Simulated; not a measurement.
Ordered cells of (Al,Ga)N on the zincblende lattice and the end members AlN and GaN in the same lattice type (10.43 and 11.37 Å³ an atom), all relaxed with r2SCAN in a plane-wave code; x is the share of Ga. Computed values alone, no measurements; non-magnetic cells, some hypothetical.

Al3GaN4 (I-42m, 8 atoms):
```
Al N Ga
1.0
    -2.20084    2.20084    4.39980
     2.20084   -2.20084    4.39980
     2.20084    2.20084   -4.39980
Al N Ga
3 4 1
Direct
  0.75000 0.25000 0.50000
  0.50000 0.50000 0.00000
  0.25000 0.75000 0.50000
  0.12866 0.61578 0.00000
  0.87134 0.87134 0.48711
  0.61578 0.12866 0.00000
  0.38422 0.38422 0.51289
  0.00000 0.00000 0.00000
```

Al2GaN3 (Imm2, 6 atoms):
```
Al N Ga
1.0
    -1.56047    4.68059    2.20437
     1.56047   -4.68059    2.20437
     1.56047    4.68059   -2.20437
Al N Ga
2 3 1
Direct
  0.66728 0.99972 0.66756
  0.33217 0.99972 0.33244
  0.42730 0.25653 0.17078
  0.08575 0.25653 0.82922
  0.73714 0.23714 0.50000
  0.00035 0.00035 0.00000
```

AlGaN2 (P-4m2, 4 atoms):
```
Al N Ga
1.0
     3.13847    0.00000    0.00000
     0.00000    3.13847    0.00000
     0.00000    0.00000    4.42272
Al N Ga
1 2 1
Cartesian
  0.0000 0.0000 0.0000
  0.0000 1.5692 1.0574
  1.5692 0.0000 3.3653
  1.5692 1.5692 2.2114
```

AlGa2N3 (Imm2, 6 atoms):
```
Al N Ga
1.0
    -1.57550    4.72628    2.22571
     1.57550   -4.72628    2.22571
     1.57550    4.72628   -2.22571
Al N Ga
1 3 2
Direct
  0.99923 0.99923 0.00000
  0.76260 0.26260 0.50000
  0.40654 0.24379 0.16275
  0.08104 0.24379 0.83725
  0.66618 0.00029 0.66588
  0.33441 0.00029 0.33412
```

AlGa3N4 (P-4m2, 8 atoms):
```
Al N Ga
1.0
     3.15985    0.00000    0.00000
     0.00000    3.15985    0.00000
     0.00000    0.00000    8.91858
Al N Ga
1 4 3
Direct
  0.00000 0.00000 0.00000
  0.00000 0.50000 0.11762
  0.50000 0.00000 0.37309
  0.00000 0.50000 0.62691
  0.50000 0.00000 0.88238
  0.50000 0.50000 0.24591
  0.00000 0.00000 0.50000
  0.50000 0.50000 0.75409
```

Q: How far does each cell lie from the end members in energy and in volume?

A:

| cell | x | energy above the end members (meV/atom) | volume against the straight line (%) |
| --- | --- | --- | --- |
| Al3GaN4 (I-42m, 8 atoms) | 0.250 | -1 | -0.1 |
| Al2GaN3 (Imm2, 6 atoms) | 0.333 | -1 | -0.1 |
| AlGaN2 (P-4m2, 4 atoms) | 0.500 | +1 | -0.1 |
| AlGa2N3 (Imm2, 6 atoms) | 0.667 | 0 | -0.1 |
| AlGa3N4 (P-4m2, 8 atoms) | 0.750 | +1 | -0.1 |

The energies are static r2SCAN values for these orderings, counted from the weighted end members.

Timing: 30 timed runs behind this (inputs of 2 to 8 atoms) took 0.28 to 89 s of wall time each (median 9.3 s), on 2 to 8 threads of various Arm Neoverse and Intel Xeon processors. Among them: r2SCAN single point (7 runs), 0.4 to 26 s each; r2SCAN relaxation (7 runs), 1.3 to 66 s each. Launch command of the longest: `dft run input.yaml --threads 4 --pin off --max-ram 6451MiB --backend cpu --events-out ev --progress --plain --runs-dir out`. The times give a sense of scale, and aren't a controlled comparison. The hosts were shared, and the program was a development build.
